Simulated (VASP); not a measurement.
**LaSb in VASP: one cell, several levels of theory**

What does VASP give for zincblende LaSb, under +2.8 % biaxial strain in x and y, free along z, the cell held fixed? Runs: PBE, r2SCAN. The results are then set beside those of the unnamed code for the same cell. This is a trial cell built on a prototype, not taken from a measured structure, and it needn't be the compound's ground state.

Code: VASP 6.6.1. PAW datasets, plane waves. Computed, not measured; no magnetism was allowed, and the structure may never have been made.

### 1 Starting point

The cell comes from an earlier relaxation with r2SCAN in another program, then strained, with the atoms relaxed again.

The symmetry is I-4m2 (No. 119, tetragonal); a = 5.289 Å, c = 6.836 Å in the conventional setting, 47.81 Å³ an atom. Around La lie 4 Sb at 3.15 Å; around Sb lie 4 La at 3.15 Å.

Structure file:

Space group I-4m2 (No. 119). a = 5.289 Å, b = 5.289 Å, c = 6.836 Å, α = 90.00°, β = 90.00°, γ = 90.00°
```
atom  site  symmetry       x       y       z
  La    2a      -4m2  0.0000  0.0000  0.0000
  Sb    2c      -4m2  0.0000  0.5000  0.2500
```

### 2 PBE

Contents of INCAR:

```
ENCUT = 520.000000
SIGMA = 0.020000
EDIFF = 1.00e-07
GGA = PE
PREC = Accurate
IBRION = -1
ISIF = 2
ISMEAR = -1
NBANDS = 15
NELM = 120
NSW = 0
LASPH = .TRUE.
LCHARG = .FALSE.
LWAVE = .FALSE.
LREAL = .FALSE.
```

Contents of KPOINTS:

```
KPOINTS created by Atomic Simulation Environment
0
Gamma
6 6 6
0 0 0
```

Contents of KPOINTS_OPT:

```
special points
6
Reciprocal
0.0000000000 0.0000000000 0.0000000000 1
-0.5000000000 -0.5000000000 0.0000000000 1
-0.3750000000 -0.3750000000 0.2500000000 1
-0.3750000000 0.0000000000 0.3750000000 1
0.0000000000 0.0000000000 0.5000000000 1
-0.5000000000 -0.2500000000 0.2500000000 1
```

Contents of POSCAR:

```
La Sb
 1.0000000000000000
     0.0000000000000000    3.7398988514000000    3.4180170750999999
     3.7398988514000000    0.0000000000000000    3.4180170750999999
     3.7398988514000000    3.7398988514000000    0.0000000000000000
 La  Sb
   1   1
Cartesian
  0.0000000000000000  0.0000000000000000  0.0000000000000000
  1.8699494256999998  1.8699494256999998  1.7090085375499997
```

The run uses the recommended PBE PAW datasets (16 valence electrons a neutral cell).

The run is started by

```sh
> mpirun -np 1 vasp_std
```

Printed to the terminal (iteration lines stand in OSZICAR):

```text
POSCAR found type information on POSCAR LaSb
 POSCAR found :  2 types and       2 ions
 LDA part: xc-table for (Slater+PW92), standard interpolation
 POSCAR, INCAR and KPOINTS ok, starting setup
 FFT: planning ... GRIDC
 FFT: planning ... GRID_SOFT
 FFT: planning ... GRID
 WAVECAR not read
 entering main loop
 Start KPOINTS_OPT (optional k-point list driver)
k-point batch [1-6\6]
```

OSZICAR:

```text
N       E                     dE             d eps       ncg     rms          rms(c)
DAV:   1     0.139671438067E+03    0.13967E+03   -0.51474E+03   900   0.108E+03
DAV:   2     0.549274405340E+01   -0.13418E+03   -0.12554E+03  1224   0.175E+02
DAV:   3    -0.986078110789E+01   -0.15354E+02   -0.15089E+02  1292   0.101E+02
DAV:   4    -0.108416199242E+02   -0.98084E+00   -0.97874E+00  1694   0.207E+01
DAV:   5    -0.108639021334E+02   -0.22282E-01   -0.22269E-01  1147   0.318E+00    0.365E+00
DAV:   6    -0.105191420150E+02    0.34476E+00   -0.73186E-01  1231   0.342E+00    0.230E+00
DAV:   7    -0.104802032941E+02    0.38939E-01   -0.48354E-01  1480   0.317E+00    0.110E+00
DAV:   8    -0.104926787075E+02   -0.12475E-01   -0.10602E-01  1721   0.254E+00    0.300E-01
DAV:   9    -0.104907387889E+02    0.19399E-02   -0.18657E-02  1699   0.100E+00    0.159E-01
DAV:  10    -0.104912415608E+02   -0.50277E-03   -0.15019E-03  1544   0.338E-01    0.627E-02
DAV:  11    -0.104913847877E+02   -0.14323E-03   -0.38401E-04  1482   0.161E-01    0.321E-02
DAV:  12    -0.104914532960E+02   -0.68508E-04   -0.14599E-04  1294   0.869E-02    0.102E-02
DAV:  13    -0.104914587407E+02   -0.54446E-05   -0.26140E-05  1479   0.225E-02    0.375E-03
DAV:  14    -0.104914588572E+02   -0.11656E-06   -0.22542E-06  1582   0.126E-02    0.165E-03
DAV:  15    -0.104914590342E+02   -0.17691E-06   -0.14498E-07  1079   0.235E-03    0.702E-04
DAV:  16    -0.104914590494E+02   -0.15206E-07   -0.15242E-07  1223   0.239E-03
   1 F= -.10491459E+02 E0= -.10491459E+02  d E =-.740718E-11
       N       E                     dE             ncg
DAV:   1     0.118555755583E+04   -0.20258E+04      180
DAV:   2     0.378882395168E+03   -0.80668E+03      228
DAV:   3     0.281230983980E+03   -0.97651E+02      253
DAV:   4     0.274369692695E+03   -0.68613E+01      346
DAV:   5     0.274227947727E+03   -0.14174E+00      215
DAV:   6     0.274205681884E+03   -0.22266E-01      346
DAV:   7     0.274205078752E+03   -0.60313E-03      208
DAV:   8     0.274204976106E+03   -0.10265E-03      360
DAV:   9     0.274204973523E+03   -0.25836E-05      222
DAV:  10     0.274204973175E+03   -0.34803E-06      336
DAV:  11     0.274204973162E+03   -0.12382E-07      203
```

The lines after F= are the extra pass for the points of KPOINTS_OPT, at fixed density; their E is not a total energy.

Parts of OUTCAR:

```text
k-points           NKPTS =     30   k-points in BZ     NKDIM =     30   number of bands    NBANDS=     15

   NELECT =      16.0000    total number of electrons

   dimension x,y,z NGX =    40 NGY =   40 NGZ =   40
   dimension x,y,z NGXF=    80 NGYF=   80 NGZF=   80

  energy-cutoff  :      520.00
  volume of cell :       95.61
      direct lattice vectors                 reciprocal lattice vectors
     0.000000000  3.739898851  3.418017075    -0.133693455  0.133693455  0.146283646
     3.739898851  0.000000000  3.418017075     0.133693455 -0.133693455  0.146283646
     3.739898851  3.739898851  0.000000000     0.133693455  0.133693455 -0.146283646

 k-points in reciprocal lattice and weights: KPOINTS created by Atomic Simulation Env
   0.00000000  0.00000000  0.00000000       0.005
   0.16666667  0.00000000  0.00000000       0.037
   0.33333333  0.00000000  0.00000000       0.037
   0.50000000  0.00000000  0.00000000       0.019
   0.16666667  0.16666667  0.00000000       0.009
   0.33333333  0.16666667  0.00000000       0.037
   0.50000000  0.16666667  0.00000000       0.037
  -0.33333333  0.16666667  0.00000000       0.037
[... 22 more k-points ...]

 E-fermi :   3.9013

 k-point     1 :       0.0000    0.0000    0.0000
  band No.  band energies     occupation
      1     -29.1689      2.00000
      2     -12.8439      2.00000
      3     -12.8277      2.00000
      4     -12.8277      2.00000
      5      -4.4143      2.00000
      6       2.4478      2.00000
      7       2.4478      2.00000
      8       2.5421      2.00000
      9       5.0021      0.00000
     10       5.5595      0.00000
     11       5.5595      0.00000
     12       5.5911      0.00000
     13       5.6210      0.00000
     14       5.6484      0.00000
     15       5.6526      0.00000

 k-point     2 :       0.1667    0.0000    0.0000
  band No.  band energies     occupation
      1     -29.1677      2.00000
      2     -12.8673      2.00000
      3     -12.8382      2.00000
      4     -12.8328      2.00000
      5      -4.3017      2.00000
      6       2.2548      2.00000
      7       2.5160      2.00000
      8       2.6202      2.00000
      9       5.2500      0.00000
     10       5.4458      0.00000
     11       5.5444      0.00000
     12       5.5775      0.00000
     13       5.6190      0.00000
     14       5.6340      0.00000
     15       5.6519      0.00000

 k-point     3 :       0.3333    0.0000    0.0000
  band No.  band energies     occupation
      1     -29.1654      2.00000
      2     -12.9268      2.00000
      3     -12.8452      2.00000
      4     -12.8430      2.00000
      5      -4.0802      2.00000
      6       2.1042      2.00000
      7       2.6236      2.00000
      8       2.8085      2.00000
      9       5.3953      0.00000
     10       5.4388      0.00000
     11       5.5147      0.00000
     12       5.5365      0.00000
     13       5.6266      0.00000
     14       5.6327      0.00000
     15       5.6538      0.00000

 k-point     4 :       0.5000    0.0000    0.0000
  band No.  band energies     occupation
      1     -29.1642      2.00000
      2     -12.9565      2.00000
      3     -12.8481      2.00000
      4     -12.8481      2.00000
      5      -3.9722      2.00000
      6       2.1559      2.00000
      7       2.6599      2.00000
      8       2.8816      2.00000
      9       5.4075      0.00000
     10       5.4727      0.00000
     11       5.4764      0.00000
     12       5.5099      0.00000
     13       5.6312      0.00000
     14       5.6376      0.00000
     15       5.6545      0.00000

 k-point     5 :       0.1667    0.1667    0.0000
  band No.  band energies     occupation
      1     -29.1671      2.00000
      2     -12.8761      2.00000
      3     -12.8391      2.00000
      4     -12.8391      2.00000
      5      -4.2639      2.00000
      6       2.1487      2.00000
      7       2.5886      2.00000
      8       2.5886      2.00000
      9       5.3152      0.00000
     10       5.4865      0.00000
     11       5.5379      0.00000
     12       5.5812      0.00000
     13       5.5812      0.00000
     14       5.6617      0.00000
     15       5.6617      0.00000

[... the tables of k-points 6 to 30 left out ...]

  Total        0.0978268      0.0978268      0.0032557      0.0000000     -0.0000000      0.0000000
  in kB        1.6392478      1.6392478      0.0545547      0.0000000     -0.0000000      0.0000000
  external PRESSURE =       1.1110168 kB  Pullay stress =       0.0000000 kB

 POSITION                                       TOTAL-FORCE (eV/Angst)
 -----------------------------------------------------------------------------------
      0.00000      0.00000      0.00000         0.000000      0.000000      0.000000
      1.86995      1.86995      1.70901        -0.000000     -0.000000     -0.000000
 -----------------------------------------------------------------------------------
    total drift:                               -0.000000     -0.000000      0.000000

  FREE ENERGIE OF THE ION-ELECTRON SYSTEM (eV)
  ---------------------------------------------------
  free  energy   TOTEN  =       -10.4914590494 eV

  energy  without entropy=      -10.4914590494  energy(sigma->0) =      -10.49145905
```

Hardware: 1 MPI rank of Intel Xeon 6975P-C, shared host.

The levels at the points of KPOINTS_OPT are read from vasprun.xml.

Band energies at the special points (eV, zero at the top of v, the last band that the electrons fill by count):

```csv
point,v−1,v,c,c+1
Γ,-1.02,-0.93,1.53,2.09
X,-0.21,-0.21,1.43,2.02
U,-0.58,-0.40,1.31,2.00
K,-0.53,-0.26,1.27,2.01
L,-0.81,-0.59,1.94,2.00
W,-1.02,-0.16,1.25,2.02
```

Gap with PBE: 1.20 eV, valence top at (0.50, 0.00, 0.50), conduction bottom at (-0.33, 0.17, 0.50). Least direct gap: 1.20 eV. Pressure: 0.11 GPa; the forces vanish within 0.01 eV/Å.

### 3 r2SCAN

Contents of INCAR:

```
ENCUT = 520.000000
SIGMA = 0.010000
EDIFF = 1.00e-07
ALGO = Normal
METAGGA = R2SCAN
PREC = Accurate
IBRION = -1
ISIF = 2
ISMEAR = 0
NBANDS = 15
NELM = 120
NSW = 0
LASPH = .TRUE.
LCHARG = .TRUE.
LELF = .TRUE.
LWAVE = .FALSE.
LREAL = .FALSE.
```

KPOINTS is that of step 2.

KPOINTS_OPT is that of step 2.

POSCAR is that of step 2.

The run is started by

```sh
> mpirun -np 1 vasp_std
```

Printed to the terminal (iteration lines stand in OSZICAR):

```text
POSCAR found type information on POSCAR LaSb
 POSCAR found :  2 types and       2 ions
 -----------------------------------------------------------------------------
|                                                                             |
|                                                                             |
|     You enforced a specific xc type in the INCAR file but a different       |
|     I HOPE YOU KNOW WHAT YOU ARE DOING!                                     |
|                                                                             |
 -----------------------------------------------------------------------------

 LDA part: xc-table for (None), standard interpolation
 POSCAR, INCAR and KPOINTS ok, starting setup
 FFT: planning ... GRIDC
 FFT: planning ... GRID_SOFT
 FFT: planning ... GRID
 WAVECAR not read
 entering main loop
 Start KPOINTS_OPT (optional k-point list driver)
k-point batch [1-6\6]
```

OSZICAR (excerpt; [...] marks lines left out):

```text
N       E                     dE             d eps       ncg     rms          rms(c)
DAV:   1     0.946995664387E+02    0.94700E+02   -0.53153E+03   900   0.112E+03
DAV:   2    -0.446750680842E+02   -0.13937E+03   -0.13103E+03  1216   0.183E+02
DAV:   3    -0.605793046009E+02   -0.15904E+02   -0.15719E+02  1333   0.106E+02
DAV:   4    -0.614255131495E+02   -0.84621E+00   -0.84385E+00  1764   0.189E+01
DAV:   5    -0.614465050728E+02   -0.20992E-01   -0.20975E-01  1063   0.309E+00    0.363E+00
DAV:   6    -0.573580415236E+02    0.40885E+01   -0.12961E+00  1220   0.661E+00    0.262E+00
DAV:   7    -0.573973248562E+02   -0.39283E-01   -0.15985E+00  1568   0.682E+00    0.136E+00
DAV:   8    -0.573716643927E+02    0.25660E-01   -0.15402E-01  1533   0.250E+00    0.872E-01
DAV:   9    -0.573818553323E+02   -0.10191E-01   -0.82501E-02  1792   0.200E+00    0.285E-01
DAV:  10    -0.573802669064E+02    0.15884E-02   -0.59781E-03  1624   0.712E-01    0.179E-01
[... 16 lines left out ...]
   1 F= -.57380331E+02 E0= -.57380331E+02  d E =-.834041E-14
[... 1 lines left out ...]
DAV:   1     0.118520615596E+04   -0.20262E+04      180
DAV:   2     0.328346021721E+03   -0.85686E+03      228
DAV:   3     0.227835308149E+03   -0.10051E+03      253
DAV:   4     0.221445784739E+03   -0.63895E+01      346
DAV:   5     0.221307812254E+03   -0.13797E+00      230
DAV:   6     0.221287246897E+03   -0.20565E-01      346
DAV:   7     0.221286580138E+03   -0.66676E-03      208
DAV:   8     0.221286462838E+03   -0.11730E-03      360
DAV:   9     0.221286458884E+03   -0.39531E-05      229
DAV:  10     0.221286458306E+03   -0.57855E-06      328
DAV:  11     0.221286458277E+03   -0.28694E-07      205
```

Parts of OUTCAR:

```text
k-points           NKPTS =     30   k-points in BZ     NKDIM =     30   number of bands    NBANDS=     15

   NELECT =      16.0000    total number of electrons

   dimension x,y,z NGX =    40 NGY =   40 NGZ =   40
   dimension x,y,z NGXF=    80 NGYF=   80 NGZF=   80

  energy-cutoff  :      520.00
  volume of cell :       95.61
      direct lattice vectors                 reciprocal lattice vectors
     0.000000000  3.739898851  3.418017075    -0.133693455  0.133693455  0.146283646
     3.739898851  0.000000000  3.418017075     0.133693455 -0.133693455  0.146283646
     3.739898851  3.739898851  0.000000000     0.133693455  0.133693455 -0.146283646

 k-points in reciprocal lattice and weights: KPOINTS created by Atomic Simulation Env
   0.00000000  0.00000000  0.00000000       0.005
   0.16666667  0.00000000  0.00000000       0.037
   0.33333333  0.00000000  0.00000000       0.037
   0.50000000  0.00000000  0.00000000       0.019
   0.16666667  0.16666667  0.00000000       0.009
   0.33333333  0.16666667  0.00000000       0.037
   0.50000000  0.16666667  0.00000000       0.037
  -0.33333333  0.16666667  0.00000000       0.037
[... 22 more k-points ...]

 E-fermi :   3.3702

 k-point     1 :       0.0000    0.0000    0.0000
  band No.  band energies     occupation
      1     -30.3840      2.00000
      2     -13.6159      2.00000
      3     -13.5988      2.00000
      4     -13.5988      2.00000
      5      -4.8267      2.00000
      6       2.2666      2.00000
      7       2.2666      2.00000
      8       2.3586      2.00000
      9       5.2739      0.00000
     10       5.8099      0.00000
     11       5.8834      0.00000
     12       5.8834      0.00000
     13       5.9207      0.00000
     14       5.9933      0.00000
     15       5.9965      0.00000

 k-point     2 :       0.1667    0.0000    0.0000
  band No.  band energies     occupation
      1     -30.3827      2.00000
      2     -13.6412      2.00000
      3     -13.6101      2.00000
      4     -13.6043      2.00000
      5      -4.7087      2.00000
      6       2.0897      2.00000
      7       2.3382      2.00000
      8       2.4444      2.00000
      9       5.5285      0.00000
     10       5.6699      0.00000
     11       5.8477      0.00000
     12       5.8987      0.00000
     13       5.9476      0.00000
     14       5.9689      0.00000
     15       5.9969      0.00000

 k-point     3 :       0.3333    0.0000    0.0000
  band No.  band energies     occupation
      1     -30.3800      2.00000
      2     -13.7053      2.00000
      3     -13.6177      2.00000
      4     -13.6153      2.00000
      5      -4.4763      2.00000
      6       1.9495      2.00000
      7       2.4552      2.00000
      8       2.6439      2.00000
      9       5.6773      0.00000
     10       5.7008      0.00000
     11       5.8014      0.00000
     12       5.8575      0.00000
     13       5.9627      0.00000
     14       5.9660      0.00000
     15       5.9991      0.00000

 k-point     4 :       0.5000    0.0000    0.0000
  band No.  band energies     occupation
      1     -30.3787      2.00000
      2     -13.7372      2.00000
      3     -13.6210      2.00000
      4     -13.6207      2.00000
      5      -4.3628      2.00000
      6       2.0002      2.00000
      7       2.4975      2.00000
      8       2.7234      2.00000
      9       5.6680      0.00000
     10       5.7816      0.00000
     11       5.7856      0.00000
     12       5.8184      0.00000
     13       5.9677      0.00000
     14       5.9715      0.00000
     15       5.9999      0.00000

 k-point     5 :       0.1667    0.1667    0.0000
  band No.  band energies     occupation
      1     -30.3820      2.00000
      2     -13.6506      2.00000
      3     -13.6111      2.00000
      4     -13.6111      2.00000
      5      -4.6692      2.00000
      6       1.9855      2.00000
      7       2.4127      2.00000
      8       2.4127      2.00000
      9       5.5748      0.00000
     10       5.7468      0.00000
     11       5.8199      0.00000
     12       5.9130      0.00000
     13       5.9130      0.00000
     14       6.0021      0.00000
     15       6.0021      0.00000

[... the tables of k-points 6 to 30 left out ...]

  Total        0.0432056      0.0432056     -0.0271713      0.0000000      0.0000000      0.0000000
  in kB        0.7239799      0.7239799     -0.4552987      0.0000000      0.0000000      0.0000000
  external PRESSURE =       0.3308870 kB  Pullay stress =       0.0000000 kB

 POSITION                                       TOTAL-FORCE (eV/Angst)
 -----------------------------------------------------------------------------------
      0.00000      0.00000      0.00000         0.000000      0.000000      0.000000
      1.86995      1.86995      1.70901        -0.000000     -0.000000     -0.000000
 -----------------------------------------------------------------------------------
    total drift:                                0.000000      0.000000     -0.000000

  FREE ENERGIE OF THE ION-ELECTRON SYSTEM (eV)
  ---------------------------------------------------
  free  energy   TOTEN  =       -57.3803311595 eV

  energy  without entropy=      -57.3803311595  energy(sigma->0) =      -57.38033116
```

Hardware: 1 MPI rank of Intel Xeon 6975P-C, shared host.

The levels at the points of KPOINTS_OPT are read from vasprun.xml.

Band energies at the special points (eV, zero at the top of v, the last band that the electrons fill by count):

```csv
point,v−1,v,c,c+1
Γ,-1.06,-0.96,1.95,2.49
X,-0.23,-0.23,1.67,2.46
U,-0.58,-0.41,1.55,2.44
K,-0.53,-0.26,1.51,2.44
L,-0.83,-0.60,2.34,2.46
W,-1.01,-0.18,1.48,2.42
```

r2SCAN gives a direct gap of 1.43 eV at (0.50, 0.00, 0.50). Pressure: 0.03 GPa; the forces vanish within 0.01 eV/Å.

The maps below are laid out on this run's own conventional cell (a, b, c = 5.289, 5.289, 6.836 Å).

Density in a lattice plane of the grid's cell (edges 5.29 and 6.84 Å, at 0.000 of the third edge), which holds La and Sb.

Values in e/Å³, 12 rows by 10 columns:
```
 1.75  1.44  0.43  0.22  0.28  0.31  0.28  0.22  0.43  1.44
 0.43  0.28  0.21  0.35  0.39  0.22  0.39  0.35  0.21  0.28
 0.04  0.06  0.16  0.36  0.16 -0.43  0.16  0.36  0.16  0.06
 0.02  0.03  0.10  0.27  0.37  0.22  0.37  0.27  0.10  0.03
 0.01  0.02  0.05  0.13  0.25  0.31  0.25  0.13  0.05  0.02
 0.01  0.01  0.02  0.05  0.08  0.10  0.08  0.05  0.02  0.01
 0.01  0.01  0.01  0.02  0.03  0.03  0.03  0.02  0.01  0.01
 0.02  0.02  0.01  0.01  0.01  0.01  0.01  0.01  0.01  0.02
 0.04  0.03  0.02  0.01  0.01  0.01  0.01  0.01  0.02  0.03
 0.43  0.26  0.07  0.02  0.01  0.01  0.01  0.02  0.07  0.26
 1.75  1.53  0.38  0.05  0.03  0.03  0.03  0.05  0.38  1.53
-0.48  1.59  0.69  0.12  0.10  0.10  0.10  0.12  0.69  1.59
```
Columns run along the first of these edges and rows up along the second, over one cell in 10 and 12 even steps from the bottom left corner. Atoms in the plane (fractional): La at (0.00, 0.00), Sb at (0.50, 0.75).

ELF in the same plane.

Values, 12 rows by 10 columns:
```
0.83 0.83 0.43 0.52 0.84 0.84 0.84 0.52 0.43 0.83
0.63 0.34 0.35 0.82 0.79 0.69 0.79 0.82 0.35 0.34
0.02 0.11 0.69 0.84 0.66 0.37 0.66 0.84 0.69 0.11
0.03 0.26 0.72 0.82 0.78 0.69 0.78 0.82 0.72 0.26
0.03 0.13 0.53 0.76 0.83 0.84 0.83 0.76 0.53 0.13
0.02 0.03 0.16 0.51 0.72 0.77 0.72 0.51 0.16 0.03
0.03 0.03 0.04 0.10 0.29 0.41 0.29 0.10 0.04 0.03
0.03 0.03 0.03 0.03 0.04 0.05 0.04 0.03 0.03 0.03
0.02 0.02 0.02 0.02 0.02 0.02 0.02 0.02 0.02 0.02
0.63 0.51 0.12 0.02 0.03 0.05 0.03 0.02 0.12 0.51
0.83 0.91 0.69 0.06 0.17 0.41 0.17 0.06 0.69 0.91
0.15 0.79 0.71 0.16 0.63 0.77 0.63 0.16 0.71 0.79
```
Columns run along the first of these edges and rows up along the second, over one cell in 10 and 12 even steps from the bottom left corner. Atoms in the plane (fractional): La at (0.00, 0.00), Sb at (0.50, 0.75).

Both are smooth fields of the valence electrons: close to the nuclei they are not physical.

Maxima of ELF outside the ion cores: 0.85 beside Sb, off the lines to its neighbours, 1.2 Å from Sb.

### 4 Results

```
 level  gap (eV)  pressure (GPa)  unnamed: gap (eV)  unnamed: pressure (GPa)
   PBE      1.20            0.11              1.21                    0.13
r2SCAN      1.43            0.03              1.44                    0.06
```

The gap spans 1.20 eV (PBE) to 1.43 eV (r2SCAN). Spin-orbit coupling is left out, though the cell holds La (Z = 57); in an element this heavy it can shift bands and gaps by tenths of an eV. The two programs agree on the gap within 0.02 eV, far less than the spread between functionals. Each program uses its own PAW datasets and cutoff. VASP's cell holds 16 valence electrons and the unnamed code's 26.

Wall time of the runs with 2 atoms in the input: PBE single point, 32 s; r2SCAN single point, 2.7 min. They ran on one MPI rank of Intel Xeon 6975P-C. This isn't a like-for-like benchmark. The machines were shared, so the times are rough.
